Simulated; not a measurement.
## Structure optimisation: lithium, diamond

The calculation used DFT, PBE, plane waves (420 eV) with PAW, scalar-relativistic.

k-point mesh 9×9×9, Fermi-Dirac smearing 0.1 eV, no spin polarisation. Cell and atoms relax.

Starting structure:

```yaml
crystal:
  lattice:
    - [0.00000, 3.07838, 3.07838]
    - [3.07838, 0.00000, 3.07838]
    - [3.07838, 3.07838, 0.00000]
  atoms:
    - { symbol: Li, position: [0.12500, 0.12500, 0.12500] }
    - { symbol: Li, position: [0.87500, 0.87500, 0.87500] }
```

Problem. The pressure at the start is -0.6 GPa. By how much does the volume change?

Solution. From 29.17 to 25.80 Å³ per atom, -11.6 %. The final cell has a = 5.910 Å.

Problem. How much energy does the relaxation gain?

Solution. 6.7 meV per atom.

The PBE relaxation behind this (2 atoms in its input) took 6.6 s of wall time on one thread of Intel Xeon Platinum 8259CL (Skylake/Cascade Lake). The host was shared, so the time is rough. The program was a development build.
